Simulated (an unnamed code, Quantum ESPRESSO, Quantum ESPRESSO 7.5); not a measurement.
## H-CC-F chair, 1 layer against a metal electrode

Aim: potential against charge for H-CC-F chair, 1 layer facing a metal electrode, and the capacitance that follows.

Calculated with Quantum ESPRESSO 7.5; plane-wave DFT, PBE, GBRV ultrasoft pseudopotentials (geometry by the unnamed code with PAW datasets; geometry under PBE).

### Step 1. Set-up

The cell holds 4 atoms: 1 F, 2 C and 1 H. Cell: a = 2.508 Å, b = 2.508 Å, c = 18.907 Å, α = 90.0°, β = 90.0°, γ = 120.0°. Vacuum lies along c.

Coordinates:

```cif
data_structure
_symmetry_space_group_name_H-M 'P 1'
_symmetry_Int_Tables_number 1
_cell_length_a 2.5080
_cell_length_b 2.5080
_cell_length_c 18.9067
_cell_angle_alpha 90.000
_cell_angle_beta 90.000
_cell_angle_gamma 120.000
_cell_volume 102.99
loop_
_atom_site_label
_atom_site_type_symbol
_atom_site_fract_x
_atom_site_fract_y
_atom_site_fract_z
_atom_site_occupancy
F1 F 0.66667 0.33333 0.42313 1
C2 C 0.66667 0.33333 0.49348 1
C3 C 0.33333 0.66667 0.52028 1
H4 H 0.33333 0.66667 0.57687 1
```

This sheet is a model structure: its symmetry is held, and its stability is not tested here.

### Step 2. Relaxation with the unnamed code

A relaxation in the unnamed code fixes the structure of this slab for the runs on it.

input.yaml

```yaml
crystal:
  lattice:
    - [2.508, 0.0, 0.0]
    - [-1.254, 2.1719917127, 0.0]
    - [0.0, 0.0, 18.9066666667]
  atoms:
    - { symbol: F, position: [0.6666666667, 0.3333333333, 0.4231311707] }
    - { symbol: C, position: [0.6666666667, 0.3333333333, 0.4934767278] }
    - { symbol: C, position: [0.3333333333, 0.6666666667, 0.5202750353] }
    - { symbol: H, position: [0.3333333333, 0.6666666667, 0.5768688293] }
kpoints:
  mp_grid: { grid: [12, 12, 1] }
hamiltonian:
  xc: pbe
scf:
  occupations: { method: fermi_dirac, width: 0.05 }
  convergence: { dr2_threshold: 1.0e-08 }
efield:
  axis: 3
  dipole_correction: true
  ramp_position: 0.97
  ramp_width: 0.04
relax:
  f_tol: 0.01
  cell: { fix: [c, alpha, beta] }
output:
  write_potential: true
  write_density: true
  volumetric_format: npy
```

On the command line:

```bash
$ dft run input.yaml --threads 4 --pin off --max-ram 8192MiB --backend cpu --events-out ev --progress --plain --runs-dir out
```

Numbers of over 12 decimals in the logs are rounded to 6 here.

The log of the run:

```text
Warning: relax.cell: scf.convergence.dr2_threshold = 1e-8 eV is looser than the 4e-10 eV advised for a relaxation that steers and ends on the stress (1e-10 eV for each atom of the cell: 4). What an SCF threshold leaves in a stress goes as its square root, and in the free energy as the threshold itself, and one threshold admits the most on a small cell: [figures from the program's tests cut] Set scf.convergence.dr2_threshold to 4e-10 eV or tighter. The threshold is an SCF's pass mark: one that does not reach it within its budget of iterations ends unconverged, or closes short of it on a stop that the run arms, and scf.convergence.dr2_threshold's page says what that costs each kind of run
Engine: dft, aarch64-unknown-linux-gnu
Pseudopotentials: kind: paw
Pseudopotential: F, paw, valence charge 7, recommended cutoff 420 eV (normal), F.paw
Pseudopotential: C, paw, valence charge 4, recommended cutoff 420 eV (normal), C.paw
Pseudopotential: H, paw, valence charge 1, recommended cutoff 420 eV (normal), H.paw
Functional definition: PBE
  parameter kappa = 0.804
  parameter beta = 0.066725
  exchange = pbe_x(kappa = kappa, mu = beta*pi^2/3)
  correlation = pbe_c(beta = beta)
Crystal: 4 atoms, lattice volume = 102.991 Å³
Basis set: ecut = 420 eV, 2001 PW (Γ), exchange–correlation on 36×36×256 points (8 copies of the dense FFT grid, shifted against one another)
Bands: 12, of which v1, the nominal top of the filled ones, is band 8 counted from 1 (7 counted from 0)
Symmetry: 6 space group operations
Space group: P3m1 (ITA 156), of the structure as read, at distance tolerance 4.7e-5 Å
k-points: 19 of 144 (time reversal used)
Non-local potential: F, projectors of the file, l = 0: 2, l = 1: 2, l = 2: 1
Non-local potential: C, projectors of the file, l = 0: 2, l = 1: 2, l = 2: 1
Non-local potential: H, projectors of the file, l = 0: 2, l = 1: 1
PAW form: soft (Blöchl's): semilocal exchange-correlation on the pseudo side does not see the compensation charge
PAW one-centre angular grid: F, 110 points (default); XC on 64 Gauss nodes
PAW one-centre angular grid: C, 110 points (default); XC on 64 Gauss nodes
PAW one-centre angular grid: H, 110 points (default); XC on 64 Gauss nodes
Initial density: superposition of atomic densities (neutral atoms: chi_scale 0, normalization atom), corrected by the library's trained network
Initial wavefunctions: pseudopotential atomic-orbital guess
Functional: x = pbe(κ = 0.804, μ = 0.219515), c = pbe(β = 0.066725)
SCF iter   1: F=—  HF=-1325.085334 eV  |F-HF|=—  |Δ(HF+E_count)|=         —  Δρ=5.21e-3  dr2=7.45e-2  ethr=1.77e-3  p=0.077 e·Å  D=1.35e-1 V/Å  ΔV_dip=-2.56 eV  dr2_dipole=2.37e-2  V_vac-E_F(+/−)=2.96/5.52 eV  ⟨swp⟩=6.5  Hψ=1583  notcnv=0
efield: sawtooth ramp at fractional position 0.9700 (set: `efield.ramp_position`, or a place that a band, a saddle search or an elastic batch's reference lends), width 0.0400; the density the first Hamiltonian is built on has a dipole p = 0.077 e·Å; the dipole correction subtracts the counter field D = 1.35e-1 V/Å, which shifts the + side's vacuum level by -2.56 eV against the − side's; the planar-averaged density in the ramp window peaks in size at 7.2e-5 e/Å³
preconditioner: auto → none  [insulator: Δε(μ)=2.858 eV  Ē_g=17.241 eV  σ=0.050 eV  W_gap=1.00  n_scr=12 (ndim 8)  ℏωp=14.6 eV  f_vac=0.711  D(μ)=0.00/eV (n_scr^D=0)  ε∞_Penn≈1.7]
SCF iter   2: F=—  HF=-1325.095952 eV  |F-HF|=—  |Δ(HF+E_count)|=   1.06e-2  Δρ=8.52e-3  dr2=1.36e-1  ethr=4.66e-4  p=0.159 e·Å  D=2.80e-1 V/Å  ΔV_dip=-5.29 eV  dr2_dipole=1.92e-2  V_vac-E_F(+/−)=1.90/7.19 eV  ⟨swp⟩=4.1  Hψ=684  notcnv=0
SCF iter   3: F=—  HF=-1325.066106 eV  |F-HF|=—  |Δ(HF+E_count)|=   2.98e-2  Δρ=2.72e-3  dr2=4.86e-3  ethr=4.66e-4  p=0.127 e·Å  D=2.24e-1 V/Å  ΔV_dip=-4.23 eV  dr2_dipole=6.90e-7  V_vac-E_F(+/−)=2.26/6.49 eV  ⟨swp⟩=3.4  Hψ=449  notcnv=0
SCF iter   4: F=—  HF=-1325.066694 eV  |F-HF|=—  |Δ(HF+E_count)|=   5.88e-4  Δρ=3.41e-4  dr2=8.26e-5  ethr=3.04e-5  p=0.138 e·Å  D=2.42e-1 V/Å  ΔV_dip=-4.58 eV  dr2_dipole=9.57e-7  V_vac-E_F(+/−)=2.01/6.59 eV  ⟨swp⟩=3.3  Hψ=566  notcnv=0
SCF iter   5: F=—  HF=-1325.066755 eV  |F-HF|=—  |Δ(HF+E_count)|=   6.04e-5  Δρ=1.29e-4  dr2=9.74e-6  ethr=5.16e-7  p=0.138 e·Å  D=2.43e-1 V/Å  ΔV_dip=-4.60 eV  dr2_dipole=1.11e-7  V_vac-E_F(+/−)=2.01/6.60 eV  ⟨swp⟩=2.0  Hψ=388  notcnv=0
SCF iter   6: F=—  HF=-1325.066767 eV  |F-HF|=—  |Δ(HF+E_count)|=   1.22e-5  Δρ=4.70e-5  dr2=1.92e-6  ethr=6.09e-8  p=0.138 e·Å  D=2.43e-1 V/Å  ΔV_dip=-4.59 eV  dr2_dipole=9.89e-9  V_vac-E_F(+/−)=2.01/6.60 eV  ⟨swp⟩=2.9  Hψ=430  notcnv=0
SCF iter   7: F=—  HF=-1325.066770 eV  |F-HF|=—  |Δ(HF+E_count)|=   2.82e-6  Δρ=1.54e-5  dr2=1.24e-7  ethr=1.20e-8  p=0.138 e·Å  D=2.43e-1 V/Å  ΔV_dip=-4.60 eV  dr2_dipole=6.52e-9  V_vac-E_F(+/−)=2.00/6.60 eV  ⟨swp⟩=2.4  Hψ=372  notcnv=0
SCF iter   8: F=—  HF=-1325.066771 eV  |F-HF|=—  |Δ(HF+E_count)|=   1.00e-6  Δρ=5.58e-6  dr2=1.53e-8  ethr=7.75e-10  p=0.138 e·Å  D=2.43e-1 V/Å  ΔV_dip=-4.60 eV  dr2_dipole=2.91e-10  V_vac-E_F(+/−)=2.00/6.60 eV  ⟨swp⟩=2.2  Hψ=374  notcnv=0
SCF iter   9: F=-1325.066771 eV  HF=-1325.066771 eV  |F-HF|=8.09e-10  |Δ(HF+E_count)|=   9.41e-8  Δρ=1.17e-6  dr2=7.82e-10  ethr=6.25e-11  p=0.138 e·Å  D=2.43e-1 V/Å  ΔV_dip=-4.60 eV  dr2_dipole=1.11e-11  V_vac-E_F(+/−)=2.00/6.60 eV  ⟨swp⟩=9.9  Hψ=1532  notcnv=0
SCF 1 converged in 9 iterations: F = -1325.066771 eV  dr2 = 7.82e-10
  greatest PAW one-centre occupation: 0.935 electrons in one spin orbital (limit 2), on the F atom at site 0 (counted from 0), in its partial waves of l = 0
relax step   1: F+E_penalty+E_count = -1325.06677104 eV  Δ(F+E_penalty+E_count) = +0.000e0 eV  max|allowed force component| = 1.992e0 eV/Å  Δτ_max = 0.0000 Å  P = +4.315 GPa  Ω = 102.991 Å³  fix = [c, alpha, beta]  reactions: c +5.033 GPa  (9 SCF iters, accepted)
Crystal: 4 atoms, lattice volume = 106.886 Å³
Basis set: ecut = 420 eV, 2157 PW (Γ), exchange–correlation on 36×36×256 points (8 copies of the dense FFT grid, shifted against one another)
Initial density: handed on by an earlier stage of this run
Initial wavefunctions: those handed on with the density
iter 1 solved again at ethr=2.36e-4 eV; its pass at ethr=3.10e-3 eV (dr2=3.77e-2 eV) is discarded
SCF iter   1: F=—  HF=-1325.175526 eV  |F-HF|=—  |Δ(HF+E_count)|=         —  Δρ=5.10e-3  dr2=3.99e-2  ethr=2.36e-4  p=0.144 e·Å  D=2.43e-1 V/Å  ΔV_dip=-4.60 eV  dr2_dipole=3.66e-4  V_vac-E_F(+/−)=1.97/6.56 eV  ⟨swp⟩=1.8  Hψ=2068  notcnv=0
[...]
relax step   6: F+E_penalty+E_count = -1325.18947205 eV  Δ(F+E_penalty+E_count) = +2.183e-4 eV  max|allowed force component| = 2.476e-2 eV/Å  Δτ_max = 0.0004 Å  P = +0.027 GPa  Ω = 108.345 Å³  energy of the carried Pulay correction = -4.252e-4 eV  fix = [c, alpha, beta]  reactions: c -0.021 GPa  (6 SCF iters, accepted)
[...]
relax step   7: F+E_penalty+E_count = -1325.18880361 eV  Δ(F+E_penalty+E_count) = +6.684e-4 eV  max|allowed force component| = 2.390e-1 eV/Å  Δτ_max = 0.0033 Å  P = +0.014 GPa  Ω = 108.385 Å³  energy of the carried Pulay correction = -4.933e-4 eV  fix = [c, alpha, beta]  (6 SCF iters, rejected (line search))
[...]
relax step   8: F+E_penalty+E_count = -1325.18936498 eV  Δ(F+E_penalty+E_count) = +1.071e-4 eV  max|allowed force component| = 1.380e-4 eV/Å  Δτ_max = 0.0003 Å  P = +0.001 GPa  Ω = 108.419 Å³  energy of the carried Pulay correction = -5.506e-4 eV  fix = [c, alpha, beta]  reactions: c +0.001 GPa  (6 SCF iters, accepted)
iter 1 solved again at ethr=6.10e-7 eV; its pass at ethr=3.10e-3 eV (dr2=9.76e-5 eV) is discarded
SCF iter   1: F=—  HF=-1325.189780 eV  |F-HF|=—  |Δ(HF+E_count)|=         —  Δρ=2.38e-5  dr2=6.13e-8  ethr=6.10e-7  p=0.152 e·Å  D=2.54e-1 V/Å  ΔV_dip=-4.80 eV  dr2_dipole=8.60e-11  V_vac-E_F(+/−)=2.28/7.07 eV  ⟨swp⟩=3.6  Hψ=2265  notcnv=0
efield: sawtooth ramp at fractional position 0.9700 (set: `efield.ramp_position`, or a place that a band, a saddle search or an elastic batch's reference lends), width 0.0400; the density the first Hamiltonian is built on has a dipole p = 0.152 e·Å; the dipole correction subtracts the counter field D = 2.54e-1 V/Å, which shifts the + side's vacuum level by -4.80 eV against the − side's; the planar-averaged density in the ramp window peaks in size at 1.2e-5 e/Å³
eigensolver tolerance schedule: the retry pair's looser diagonalisation over-reported the residual by 1592.15 of it (diagonalisation noise at 0.46 of the residual, at the tolerance the schedule requests for it); recorded, not acted on — ethr = c·dr2/N_el stays at c = 1.0e-1
preconditioner: auto → none  [insulator: Δε(μ)=2.634 eV  Ē_g=16.126 eV  σ=0.050 eV  W_gap=1.00  n_scr=10 (ndim 8)  ℏωp=14.3 eV  f_vac=0.715  D(μ)=0.00/eV (n_scr^D=0)  ε∞_Penn≈1.8]
SCF iter   2: F=—  HF=-1325.189858 eV  |F-HF|=—  |Δ(HF+E_count)|=   7.81e-5  Δρ=1.11e-5  dr2=1.11e-8  ethr=3.83e-10  p=0.152 e·Å  D=2.54e-1 V/Å  ΔV_dip=-4.80 eV  dr2_dipole=1.05e-10  V_vac-E_F(+/−)=2.27/7.07 eV  ⟨swp⟩=3.1  Hψ=508  notcnv=0
iter 3 met the thresholds in force, and the SCF goes on: an eigenvalue changes by 17.52 meV, over its tolerance of 3.16 meV (output.eigenvalues, Limitations)
SCF iter   3: F=-1325.189885 eV  HF=-1325.189882 eV  |F-HF|=3.09e-6  |Δ(HF+E_count)|=   2.38e-5  Δρ=2.93e-6  dr2=6.83e-9  ethr=6.25e-11  p=0.152 e·Å  D=2.54e-1 V/Å  ΔV_dip=-4.80 eV  dr2_dipole=1.02e-9  V_vac-E_F(+/−)=2.27/7.07 eV  ⟨swp⟩=15.2  Hψ=2073  notcnv=0
iter 4 met the thresholds in force, and the SCF goes on: an eigenvalue changes by 7.01 meV, over its tolerance of 3.16 meV (output.eigenvalues, Limitations)
SCF iter   4: F=-1325.189885 eV  HF=-1325.189884 eV  |F-HF|=1.09e-6  |Δ(HF+E_count)|=   2.00e-6  Δρ=1.77e-6  dr2=3.90e-9  ethr=4.27e-11  p=0.152 e·Å  D=2.54e-1 V/Å  ΔV_dip=-4.80 eV  dr2_dipole=6.80e-10  V_vac-E_F(+/−)=2.27/7.07 eV  ⟨swp⟩=7.7  Hψ=1750  notcnv=0
Mixer restart at iter 4: flushing history
SCF iter   5: F=-1325.189885 eV  HF=-1325.189885 eV  |F-HF|=5.90e-8  |Δ(HF+E_count)|=   1.11e-6  Δρ=4.82e-6  dr2=5.19e-8  ethr=2.44e-11  p=0.152 e·Å  D=2.54e-1 V/Å  ΔV_dip=-4.80 eV  dr2_dipole=9.54e-9  V_vac-E_F(+/−)=2.27/7.07 eV  ⟨swp⟩=3.0  Hψ=437  notcnv=0  κ⁻¹=1.0e0(r=1)
SCF iter   6: F=-1325.189885 eV  HF=-1325.189885 eV  |F-HF|=7.50e-12  |Δ(HF+E_count)|=   1.26e-8  Δρ=6.98e-8  dr2=4.01e-12  ethr=2.44e-11  p=0.152 e·Å  D=2.54e-1 V/Å  ΔV_dip=-4.80 eV  dr2_dipole=1.90e-13  V_vac-E_F(+/−)=2.28/7.07 eV  ⟨swp⟩=8.4  Hψ=1744  notcnv=0
SCF 9 converged in 6 iterations: F = -1325.189885 eV  dr2 = 4.01e-12
relax step   9: F+E_penalty+E_count = -1325.18988490 eV  Δ(F+E_penalty+E_count) = -5.199e-4 eV  max|allowed force component| = 2.745e-4 eV/Å  Δτ_max = 0.0000 Å  P = +0.004 GPa  Ω = 108.419 Å³  fix = [c, alpha, beta]  reactions: c +0.000 GPa  stress off target by 6.40e-3 GPa on what of the cell is left free  SCF on the basis re-selected at this cell (its energy is not comparable with the rows above)  (6 SCF iters)
basis re-selected at this cell: Δ(F+E_penalty+E_count) = -5.199e-4 eV, ΔP = +0.003 GPa vs the last step (what re-selecting the basis moved, of the pressure what is left beyond the Pulay correction that the steps carried, after the strain that the cell walked since its last selection, with what the two solves' SCF thresholds leave and, on support functions, any second-order correction that the steps lacked; it is no m [...]
SCF converged after 6 iterations
an eigenvalue changed by more than its tolerance at an iteration that met the thresholds in force, so the SCF went on 2 times, its first undamped step at iteration 4: the last check found none over its tolerance
Free energy (F): -1325.189885 eV
Harris-Foulkes:  -1325.189885 eV  (|F-HF|=7.50e-12)
Internal energy: -1325.189885 eV  (E = F + TS)
E sigma→0 (E₀):  -1325.189885 eV
Fermi energy:    -1.806448 eV
Dipole field:    D = 0.253796 V/Å  (p = 0.152064 e·Å, saw-weighted, corrected)
Work function:   Φ+ = 2.2750 eV   Φ− = 7.0734 eV
Levels:          The Fermi level and band energies are counted from a zero that moves with the ramp; work functions are not
--- Per-component energies (eV) ---
  E_band       = -188.782867
  E_kinetic    = 401.098784
  E_local      = -9173.188414  (includes V_loc(G=0)·N_el)
  E_nonlocal   = 128.144717
  E_hartree    = 4383.060136
  E_xc         = -184.528019
  E_vxc        = -232.569511  (∫ρ·V_xc dr)
  E_paw        = -399.178395  (= ΣΔE_a)
  E_vpaw       = -79.646300  (= ΣTr[D̂ρ^β])
  E_aug_tail   = 0.000675  (compensation charges beyond the density's cutoff)
  E_efield     = 0.019297  (sawtooth field / dipole correction)
  E_vefield    = 1.256769  (∫n·V_field dr)
  E_ewald      = 3519.381335
  E_smearing   = -0.000000  (= −TS)
  E_closure    = 0.000000  (closes the sum)
  Σ components = -1325.189885   (vs F -1325.189885, Δ=0.00e0)
--- Forces (eV/Å), atoms counted from 1 ---
  atom   1  F     -0.00000000    -0.00000000    -0.00013478
  atom   2  C      0.00000000     0.00000000    -0.00011581
  atom   3  C     -0.00000000    -0.00000000     0.00027197
  atom   4  H      0.00000000     0.00000000    -0.00003165
  max |Σ_I F_I| component: 1.03e-5 eV/Å
--- Stress (GPa, compression-positive) ---
        0.006401      -0.000000       0.000000
       -0.000000       0.006401       0.000000
        0.000000       0.000000       0.000456
  P = ⅓ Tr σ = 0.0044 GPa (0.044 kbar)
--- Band table (eV; the first three rows and the last of 19) ---
  k-point 0: bands = [... 4 lower, -6.2357, -6.2357, -3.1404, -3.1404, -0.5054, 1.1646, 2.6346, 4.1053]
  k-point 1: bands = [... 4 lower, -6.5768, -6.3717, -3.6571, -3.3344, -0.3014, 1.3825, 2.8843, 4.2203]
  k-point 2: bands = [... 4 lower, -7.3209, -6.7439, -4.6670, -3.7483, 0.2723, 2.0033, 3.4173, 4.2442]
  k-point 18: bands = [... 4 lower, -9.2064, -9.0527, -6.4639, -5.5828, 4.9396, 5.3228, 6.8963, 8.9740]
--- Relaxed structure (7 steps of the walk, 6 accepted, 2 SCFs on fresh bases) ---
  F+E_penalty+E_count = -1325.18988490 eV   max|allowed force component| = 2.745e-4 eV/Å   (the final SCF, on the basis selected at the relaxed cell)
  cell:  # Å, volume = 108.4186 Å³
    - [2.573234, 0.0, 0]
    - [-1.286617, 2.228486, 0]
    - [0, 0, 18.9066666667]
  atoms:
    - { symbol: F, position: [0.666667, 0.333333, 0.421735] }
    - { symbol: C, position: [0.666667, 0.333333, 0.494414] }
    - { symbol: C, position: [0.333333, 0.666667, 0.519576] }
    - { symbol: H, position: [0.333333, 0.666667, 0.578027] }
```

Elapsed: 9 s, on 4 threads of Arm Neoverse V1, shared host; peak memory 0.39 GiB; 31 s of CPU time.

Step by step:

```tsv
step	energy less that of the first step (eV)	largest force component (eV/Å)	pressure (GPa)	volume (Å³)
1	0.0000	1.9920	4.31	102.99
2	-0.0962	0.9325	1.55	106.89
3	-0.1105	0.1520	-0.07	107.91
4	-0.1107	0.0051	-0.02	108.09
5*	-0.1229	0.0053	0.15	108.09
6	-0.1227	0.0248	0.03	108.34
7	-0.1220	0.2390	0.01	108.39
8	-0.1226	0.0001	0.00	108.42
9*	-0.1231	0.0003	0.00	108.42
```

Relaxation steps marked * repeat the geometry before them on a plane-wave basis chosen anew for their cell, so energy and pressure can jump there. Relaxation step 7 was tried and not accepted.

```tsv
cell as run	before	after	change
a (Å)	2.508	2.573	+2.6 %
b (Å)	2.508	2.573	+2.6 %
```

The atoms that moved most (Å, along periodic axes as changes of fractional coordinates times the final cell, across vacuum about the mean position):

```tsv
atom	dx	dy	dz	length
F1	0.000	0.000	-0.026	0.026
H4	0.000	0.000	0.022	0.022
C2	0.000	0.000	0.018	0.018
C3	0.000	0.000	-0.013	0.013
```

Numbers from this step:

* free energy: -1325.1899 eV
* Fermi energy: -1.806 eV
* gap by band count: 2.635 eV
* symmetry operations: 6
* dipole along the normal: 0.1521 e·Å
* vacuum level at the upper face over a Fermi level inside the gap: 2.275 eV
* vacuum level at the lower face over a Fermi level inside the gap: 7.073 eV

(Part 1 of 4 ends here.)

[Logs are printed without paths, hosts, clocks, repeated set-up lines and the standing remarks that a program may print on its own settings, such as how far it seeks lower states.]

[Hosts, paths, dates, database ids (printed as entryN), source tags and the programs' standing remarks are cut or masked in the printed files.]

[Maps of the electrostatic potential energy from the unnamed code leave out the sawtooth potential of an applied field or a dipole correction, so their vacuum need not be flat; planar profiles and work functions include it.]
